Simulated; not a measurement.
# SnSe2: a single-point run

The task is a single-point run on SnSe2. The structure is shown as the input types it. The cell is built on a prototype (3R-MoS2 type) and needn't be the phase found in nature.

Computed with an electronic-structure code (density functional or hybrid calculation with the settings of its input, plane waves, unless a step's input says otherwise).

3 further runs of the same task are left out: 1 for a known fault of the program, 2 that didn't finish.

**1. Starting point**

It takes space group R3m (No. 160, trigonal). The conventional cell has a = 3.790 Å, b = 3.790 Å, c = 18.081 Å, α = 90.00°, β = 90.00°, γ = 120.00°. Around Sn (site symmetry 3m) lie 6 Se at 2.77 to 2.78 Å. Around Se (site symmetry 3m) lie 3 Sn at 2.78 Å. Se (site symmetry 3m) has 3 Sn at 2.77 Å as nearest neighbours.

As a file:

```cif
data_structure
_symmetry_space_group_name_H-M 'P 1'
_symmetry_Int_Tables_number 1
_cell_length_a 6.4118
_cell_length_b 6.4118
_cell_length_c 6.4118
_cell_angle_alpha 34.381
_cell_angle_beta 34.381
_cell_angle_gamma 34.381
_cell_volume 74.97
loop_
_atom_site_label
_atom_site_type_symbol
_atom_site_fract_x
_atom_site_fract_y
_atom_site_fract_z
_atom_site_occupancy
Sn1 Sn 0.99977 0.99977 0.99977 1
Se1 Se 0.42787 0.42787 0.42787 1
Se2 Se 0.23902 0.23902 0.23902 1
```

**2. The run**

File input.yaml:

```yaml
crystal:
  lattice:
    - [1.8950116506, 1.0940854866, 6.0269119705]
    - [-1.8950116506, 1.0940854866, 6.0269119705]
    - [0.0, -2.1881709732, 6.0269119705]
  atoms:
    - { symbol: Sn, position: [-0.0002292479, -0.0002292479, -0.0002292479] }
    - { symbol: Se, position: [0.427874702, 0.427874702, 0.427874702] }
    - { symbol: Se, position: [0.2390212128, 0.2390212128, 0.2390212128] }
kpoints:
  mp_grid: { grid: [6, 6, 6] }
hamiltonian:
  xc: pbe
scf:
  occupations: { method: gaussian, width: 1.5 }
  n_extra_bands: 4
output:
  forces: true
  stress: true
  eigenvalues: true
```

The run is started by

```sh
> dft run input.yaml --threads 4 --pin off --max-ram 3686MiB --backend cpu --events-out ev --progress --plain --runs-dir out
```

**Question.** How will this run end, and is anything wrong with its input?

The program finished normally. Convergence says nothing about whether the input makes sense.

The suspect setting: scf.occupations.width is 1.5. Occupations are smeared over electronvolts, wider than many features of the bands.

The test: set scf.occupations.width to 0.05.

Run times: of two timed runs behind this (inputs of 3 atoms), the shorter took 2.7 s of wall time and the longer 3.1 s, on 4 threads (processor not recorded). The program was a development build.
